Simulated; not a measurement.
Level of theory: DFT PBE, scalar-relativistic, plane waves, PAW. Cutoff 420 eV, Γ-centred meshes of about 0.25 Å⁻¹ or finer for metals and 0.3 Å⁻¹ for insulators (2π included), Gaussian smearing. No spin polarisation.

These are static total energies at zero pressure.

Two relaxed structures of K3Ba2Ir2:

A.

```yaml
crystal:
  lattice:
    - [4.45456, 0.00000, 0.00000]
    - [-2.22728, 3.85776, 0.00000]
    - [0.00000, 0.00000, 20.54135]
  atoms:
    - { symbol: K, position: [0.33333, 0.66667, 0.69220] }
    - { symbol: K, position: [0.00000, 0.00000, 0.50000] }
    - { symbol: K, position: [0.66667, 0.33333, 0.30780] }
    - { symbol: Ba, position: [0.00000, 0.00000, 0.10040] }
    - { symbol: Ba, position: [0.00000, 0.00000, 0.89960] }
    - { symbol: Ir, position: [0.33333, 0.66667, 0.99996] }
    - { symbol: Ir, position: [0.66667, 0.33333, 0.00003] }
```

B.

```yaml
crystal:
  lattice:
    - [2.59306, 1.49711, 13.97558]
    - [-2.59306, 1.49711, 13.97558]
    - [0.00000, -2.99421, 13.97558]
  atoms:
    - { symbol: K, position: [0.00000, 0.00000, 0.00000] }
    - { symbol: K, position: [0.25136, 0.25136, 0.25136] }
    - { symbol: K, position: [0.74864, 0.74864, 0.74864] }
    - { symbol: Ba, position: [0.14058, 0.14058, 0.14058] }
    - { symbol: Ba, position: [0.85942, 0.85942, 0.85942] }
    - { symbol: Ir, position: [0.47006, 0.47006, 0.47006] }
    - { symbol: Ir, position: [0.52994, 0.52994, 0.52994] }
```

Question: Which would you expect to be lower, and how large is the difference?

Answer: A is lower, by 0.32 eV/atom. A has space group P-3m1 (No. 164), 50.4 Å³/atom and no gap on its mesh; B has space group R-3m (No. 166), 46.5 Å³/atom and no gap. Counting all near atoms (those within 1.25 times the shortest distance at each site; a plus sign parts nearer from farther groups; a slash parts the counts of unlike sites), A has K 12, Ba 6, Ir 3 and B has K 6+4/6+6, Ba 3+3, Ir 1+3. The lower one is the more open, so pressure narrows the difference. In A, K on a site of symmetry 3m has 9 K at 4.45–4.71 Å and 3 Ba at 4.98 Å; Ba is surrounded by 6 Ir at 3.30 Å, 1 Ba at 4.12 Å, 6 Ba at 4.45 Å and 3 K at 4.98 Å; Ir is surrounded by 3 Ir at 2.57 Å and 6 Ba at 3.30 Å; 1 more site not described. In B, around K on a site of symmetry -3m lie 6 K at 4.56 Å and 6 K at 5.19 Å; Ba is surrounded by 3 Ir at 3.00 Å, 3 Ba at 3.71 Å, 3 Ir at 3.81 Å and 3 K at 3.87 Å; Ir is surrounded by 1 Ir at 2.51 Å, 3 Ba at 3.00 Å, 3 K at 3.77 Å and 3 Ba at 3.81 Å; 1 more site not described. Both come from trial cells of a structure search.

These runs have no spin–orbit coupling, which can matter for Ir. Trial moments fell under 0.15 μB along the way in P-3m1 and R-3m; another start might hold them. A has imaginary phonons (to 77i cm⁻¹ on its k mesh, which matters in a metal), so it may be a saddle point. A kick in its own cell came back all the same. Other cells relaxed within their symmetry can be saddle points.

Wall time of the runs, where recorded: PBE single point (2 runs, 7 atoms), 31 s to 2.1 min each on one thread; PBE cell relaxation (2 runs, 7 atoms), 3.1 to 4 min each on one thread; PBE phonon run, 18 min on 3 threads. They ran on Arm Neoverse V2. Launch command of the longest: `dft run input.yaml --threads 3 --pin off --max-ram 7680MiB --backend cpu --events-out ev --progress --plain --runs-dir out`. Each time covers all that its run computed. The hosts were shared, so the times are rough. The program was a development build.
